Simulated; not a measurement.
LiH (honeycomb monolayer), relaxed with r2SCAN. In-plane lattice: a = 3.088 Å, b = 3.088 Å, γ = 120.0°; thickness between the outer nuclei 0.00 Å. Li is surrounded by 3 H at 1.78 Å; H is surrounded by 3 Li at 1.78 Å.

5 runs of a PAW code on this cell differ in the functional (and in the settings that go with it). Levels are in eV from each run's valence top; v1 is the last filled band, c1 the first empty one.

Run A, mean stress -0.1 N/m (compression positive):
```tsv
point	v2	v1	c1	c2
Γ	-43.42	-1.88	3.48	5.08
M	-43.41	-0.36	6.11	8.34
K	-43.41	0.00	5.74	9.24
```

Run B, mean stress -0.5 N/m (compression positive):
```tsv
point	v2	v1	c1	c2
Γ	-42.58	-1.93	3.30	5.21
M	-42.56	-0.38	5.85	8.10
K	-42.56	0.00	5.42	8.99
```

Run C, mean stress 0.0 N/m (compression positive):
```tsv
point	v2	v1	c1	c2
Γ	-44.69	-1.92	4.03	5.62
M	-44.68	-0.35	6.75	9.12
K	-44.68	0.00	6.39	10.06
```

Run D, mean stress -0.2 N/m (compression positive):
```tsv
point	v2	v1	c1	c2
Γ	-46.31	-2.11	5.21	6.49
M	-46.29	-0.39	8.00	10.21
K	-46.29	0.00	7.67	11.19
```

Run E, mean stress 0.0 N/m (compression positive):
```tsv
point	v2	v1	c1	c2
Γ	-45.72	-2.01	4.63	6.08
M	-45.71	-0.37	7.41	9.75
K	-45.71	0.00	7.07	10.71
```

**Question.** Match the runs to LDA, PBE, r2SCAN, r2SCANh, PBE0.

**Answer.** A is PBE, B is LDA, C is r2SCAN, D is PBE0, E is r2SCANh. In order of the gap: LDA 3.30, PBE 3.48, r2SCAN 4.03, r2SCANh 4.63, PBE0 5.21 eV.

These are computed values for a spin-unpolarised cell that may be hypothetical; none is a measurement.

The stress of a hybrid is loosely converged in these runs.

The meshes of the hybrids are coarse, so their gaps aren't converged to the digits shown.

Timing: 7 timed runs behind this (inputs of 2 atoms) took 1.5 to 8.2 s of wall time each (median 3.5 s), on 2 threads of AMD EPYC 7R13 (Zen 3), plus one NVIDIA H100 GPU for 4 of the runs. Among them: LDA single point, 1.5 s on 2 threads; r2SCAN single point, 3.5 s on 2 threads; PBE relaxation, 6.2 s on one NVIDIA H100 GPU, with 2 threads; r2SCANh single point, 8.2 s on one NVIDIA H100 GPU, with 2 threads. Each time covers all that its run computed. The hosts were shared with other jobs. The program was a development build.
